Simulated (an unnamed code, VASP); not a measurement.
Two plane-wave programs on CdTe

Contents of POSCAR:

```
CdTe
1.0
    0.0518232908      3.2799551157      3.2799551157
    3.2799551157      0.0518232908      3.2799551157
    3.3317784066      3.3317784066      0.0000000001
Cd Te
1 1
Direct
    0.0031164195      0.0031164195     -0.0031164195
    0.2468835805      0.2468835805      0.2531164195
```

The input INCAR.step1:

```
SYSTEM = CdTe
PREC = Accurate
ENCUT = 520
EDIFF = 1E-5
ISMEAR = 0
SIGMA = 0.01
LREAL = .False.
LASPH = .True.
NELM = 100
ALGO = Normal
ISIF = 2
LWAVE = .True.
LCHARG = .False.
GGA = PE
NBANDS = 16
```

The input INCAR.step2:

```
SYSTEM = CdTe
PREC = Accurate
ENCUT = 520
EDIFF = 1E-7
ISMEAR = 0
SIGMA = 0.01
LREAL = .False.
LASPH = .True.
NELM = 100
ALGO = Normal
ISIF = 2
LWAVE = .False.
LCHARG = .False.
GGA = PE
LHFCALC = .True.
HFSCREEN = 0.2079
PRECFOCK = Normal
ISTART = 1
NBANDS = 16
```

Contents of KPOINTS:

```
Automatic mesh
0
Gamma
  4 4 4
  0 0 0
```

Input for the unnamed code:

```yaml
crystal:
  lattice:
    - [0.0518232908, 3.2799551157, 3.2799551157]
    - [3.2799551157, 0.0518232908, 3.2799551157]
    - [3.3317784066, 3.3317784066, 1.0e-10]
  atoms:
    - { symbol: Cd, position: [0.0031164195, 0.0031164195, -0.0031164195] }
    - { symbol: Te, position: [0.2468835805, 0.2468835805, 0.2531164195] }
kpoints:
  mp_grid: { grid: [4, 4, 4] }
  band_path:
    path:
      - [0.0, 0.0, 0.0]
      - [-0.5, -0.5, 0.0]
      - [-0.375, -0.375, 0.25]
      - [-0.375, 0.0, 0.375]
      - [0.0, 0.0, 0.5]
      - [-0.5, -0.25, 0.25]
    npoints: 1
hamiltonian:
  xc: hse06
scf:
  occupations: { method: fixed }
  n_extra_bands: 4
output:
  forces: true
  stress: true
  eigenvalues: true
  write_density: true
  write_potential: true
  elf: true
  volumetric_format: npy
```

Change from the starting cell: shear_xy strain +3.2%.

Alike in both runs: task single point; functional HSE06; k mesh 4 × 4 × 4; no spin polarisation.

|  | VASP | unnamed code |
| --- | --- | --- |
| version | VASP 6.6.1 | unnamed code |
| potentials or method | VASP PAW PBE potentials, release 64 (Cd, Te) | plane waves, PAW |
| plane-wave cutoff (eV) | 520 | 420 |
| occupations | gaussian, width 0.01 eV | fixed |
| valence electrons in the cell | 18 | 36 |

|  | VASP | unnamed code | unnamed code less VASP |
| --- | --- | --- | --- |
| gap on the k mesh at the Fermi level (eV) | 1.35 | 1.44 | +0.083 |
| pressure (GPa) | 0.2 | 0.2 | 0.00 |
| largest component of the traceless stress (GPa) | 0.63 | 0.63 | 0.000 |
| rms of the force components (eV/Å) | 0.004 | 0.004 | -0.0002 |

Atom by atom the forces differ by 0.000 eV/Å (rms over components). The two sets of potentials don't hold the same shells in valence. The unnamed code warned: «stress_exchange_threshold_loose».

Caveats: the PAW data sets were made with another functional, which shifts forces and pressure a little (VASP); spin-orbit coupling is left out, which moves the levels of the heavy elements.

Run times:

- unnamed code: 20 s of wall time on 4 threads (processor not recorded), started by `dft run input.yaml --threads 4 --pin off --max-ram 3686MiB --backend cpu --events-out ev --progress --plain --runs-dir out`.

Each time is that of a single run on a shared host, so it is rough. A time includes anything else that the run computed. The unnamed code was a development build. These times show the scale of the cost.
